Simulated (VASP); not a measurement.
# SiC: training a machine-learned force field on the fly

SiC, F-43m (no. 216), 32 atoms in the cell. PBE, on-the-fly training of a machine-learned force field; PAW potentials Si, C (PBE set).

Ensemble: NpT.

## Input

INCAR.step1:
```
GGA = PE ; PREC = Normal
ENCUT = 520 ; EDIFF = 1E-5
NELM = 60 ; ALGO = Normal
LREAL = Auto ; LASPH = True
ISMEAR = 0 ; SIGMA = 0.05
ISYM = 0 ; LWAVE = False
LCHARG = False ; IBRION = 0
NSW = 4000 ; POTIM = 1.0
TEBEG = 210 ; TEEND = 910
MDALGO = 3 ; ISIF = 3
LANGEVIN_GAMMA = 10 10 ; LANGEVIN_GAMMA_L = 10
PMASS = 100 ; RANDOM_SEED = 373763 0 0
ML_LMLFF = True ; ML_MODE = train
KPAR = 4 ; NCORE = 2
```

INCAR.step2:
```
GGA = PE ; PREC = Normal
ENCUT = 520 ; EDIFF = 1E-5
NELM = 60 ; ALGO = Normal
LREAL = Auto ; LASPH = True
ISMEAR = 0 ; SIGMA = 0.05
ISYM = 0 ; LWAVE = False
LCHARG = False ; ML_LMLFF = True
ML_MODE = refit ; KPAR = 4
NCORE = 2
```

KPOINTS:
```
k-points
0
Monkhorst-Pack
  2 2 2
```

POSCAR:
```
SiC
1.0
    0.0000000000      4.3580000000      4.3580000000
    4.3580000000      0.0000000000      4.3580000000
    8.7160000000      8.7160000000      0.0000000000
Si C
16 16
Direct
    0.0000000000      0.0000000000      0.0000000000
    0.0000000000      0.0000000000      0.2500000000
    0.0000000000      0.0000000000      0.5000000000
    0.0000000000      0.0000000000      0.7500000000
    0.0000000000      0.5000000000      0.0000000000
    0.0000000000      0.5000000000      0.2500000000
    0.0000000000      0.5000000000      0.5000000000
    0.0000000000      0.5000000000      0.7500000000
    0.5000000000      0.0000000000      0.0000000000
    0.5000000000      0.0000000000      0.2500000000
    0.5000000000      0.0000000000      0.5000000000
    0.5000000000      0.0000000000      0.7500000000
    0.5000000000      0.5000000000      0.0000000000
    0.5000000000      0.5000000000      0.2500000000
    0.5000000000      0.5000000000      0.5000000000
    0.5000000000      0.5000000000      0.7500000000
    0.3750000000      0.3750000000      0.1875000000
    0.3750000000      0.3750000000      0.4375000000
    0.3750000000      0.3750000000      0.6875000000
    0.3750000000      0.3750000000      0.9375000000
    0.3750000000      0.8750000000      0.1875000000
    0.3750000000      0.8750000000      0.4375000000
    0.3750000000      0.8750000000      0.6875000000
    0.3750000000      0.8750000000      0.9375000000
    0.8750000000      0.3750000000      0.1875000000
    0.8750000000      0.3750000000      0.4375000000
    0.8750000000      0.3750000000      0.6875000000
    0.8750000000      0.3750000000      0.9375000000
    0.8750000000      0.8750000000      0.1875000000
    0.8750000000      0.8750000000      0.4375000000
    0.8750000000      0.8750000000      0.6875000000
    0.8750000000      0.8750000000      0.9375000000
```

Commands (each step's output is kept before the next begins):
```
cat potpaw_PBE.64/Si/POTCAR potpaw_PBE.64/C/POTCAR > POTCAR
cp INCAR.step1 INCAR
mpirun -np 8 vasp_std > vasp.out
cp ML_ABN ../ML_AB1
cp ML_FFN ../ML_FFB
cp ML_ABN ML_AB
cp INCAR.step2 INCAR
mpirun -np 8 vasp_std > vasp.out
cp ML_FFN ../ML_FF
```

## Result

- Force error on the training data (eV/Å): 0.0140
- Energy error on the training data (eV/atom): 0.00019
- Steps with first-principles forces: 102
- Steps in all: 4000

Stages of the training:

| From (K) | To (K) | Steps | With first-principles forces | Force error (eV/Å) |
|---|---|---|---|---|
| 210 | 910 | 4000 | 102 | 0.0173 |

The force field was trained in 4000 steps, 102 of them with a first-principles calculation.

Limits: the cell is only 5.0 Å across, so each atom moves in step with near copies of itself.

VASP 6.6.1 took 3373 s on 8 cores (Intel Xeon 6975P-C (Granite Rapids)), a shared host.
